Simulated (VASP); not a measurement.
A run of VASP 6.6.1:

File INCAR:

```
  PREC = Accurate
  ENCUT = 520
  EDIFF = 1E-7
  ISMEAR = 0
  SIGMA = 0.02
  LREAL = False
  LASPH = True
  NELM = 100
  ALGO = Normal
  ISIF = 2
  LWAVE = False
  LCHARG = False
  LDIPOL = True
  IDIPOL = 3
  DIPOL = 0.5 0.5 0.378
  GGA = PE
  NBANDS = 11
```

KPOINTS

```
regular mesh
0
Gamma
  9 9 1
```

File POSCAR:

```
BAs
1.0
    3.3843615568      0.0000002956      0.0000000000
   -1.6921810344      2.9309429359      0.0000000000
    0.0000000000      0.0000000000     23.8000000000
B As
1 1
Direct
    0.3333333333      0.6666666667      0.3781512605
    0.6666666667      0.3333333333      0.3781512605
```

Potentials or basis: VASP PAW PBE potentials, release 64 (B, As).

Command:

```console
$ cat potpaw_PBE.64/B/POTCAR potpaw_PBE.64/As/POTCAR > POTCAR
$ mpirun -np 1 vasp_std > vasp.out
```

Hardware: 1 thread of Intel(R) Xeon(R) Platinum 8488C (Sapphire Rapids), with other jobs on the host.

**Question.** Estimate the wall time of this run.

**Answer.** Wall time 45 s on 1 thread of Intel(R) Xeon(R) Platinum 8488C (Sapphire Rapids), on a shared host, peak memory 0.36 GiB. Counts: scf iterations 22, k points 12.
